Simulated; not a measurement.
Level of theory: DFT PBE, scalar-relativistic, plane waves, PAW. Settings of the last relaxation (8-atom cell): 420 eV, 6×6×6 k points, Gaussian smearing of 0.02 eV, no spin polarisation.

Formation energies are uncorrected and count from the elements' standard states at the same level.

Task: Propose a candidate for an orthorhombic wide-gap insulator that holds F and 1 more element, with a gap near 6.8 eV, a formation energy near −4.06 eV/atom and a density near 3.35 g/cm³, in a cell of 8 atoms. Its symmetry should be Fdd2 (No. 43).

Result: YF3, space group Fdd2 (No. 43). Y has 6 F at 2.19–2.20 Å; F on a site of symmetry 2 has 2 Y at 2.20 Å; around F on a site of symmetry 1 lie 2 Y at 2.19–2.20 Å.

```yaml
crystal:
  lattice:
    - [0.00000, 6.06608, 5.62821]
    - [2.11810, 0.00000, 5.62821]
    - [2.11810, 6.06608, 0.00000]
  atoms:
    - { symbol: Y, position: [0.99690, 0.99690, 0.00310] }
    - { symbol: Y, position: [0.24690, 0.24690, 0.25310] }
    - { symbol: F, position: [0.54887, 0.54887, 0.45113] }
    - { symbol: F, position: [0.55209, 0.15189, 0.24977] }
    - { symbol: F, position: [0.20375, 0.00023, 0.09811] }
    - { symbol: F, position: [0.00023, 0.20375, 0.69791] }
    - { symbol: F, position: [0.15189, 0.55209, 0.04625] }
    - { symbol: F, position: [0.79887, 0.79887, 0.70113] }
```

The volume per atom is 18.08 Å³ and the density is 3.35 g/cm³. The energy over the elements is −4.056 eV/atom. The gap on the 6×6×6 mesh of the 8-atom cell is 6.84 eV.

The cell was found from a structure generator's guess, not taken from experiment. Other answers may fit too; this one was computed.

Kohn–Sham gaps at this level usually fall short of measured ones. This cell was reached by moving the atoms of another relaxed cell at random and relaxing again, last within the group found; it had no such test of its own.

Wall times with 8 atoms in the input, where recorded: PBE single point, 8.7 s; PBE cell relaxation, 1.8 min. They ran on one thread of Arm Neoverse V1. Launch command: `dft run input.yaml --threads 1 --pin off --max-ram 2560MiB --backend cpu --events-out ev --progress --plain --runs-dir out`. Each time covers all that its run computed. The hosts were shared with other jobs. The program was a development build.
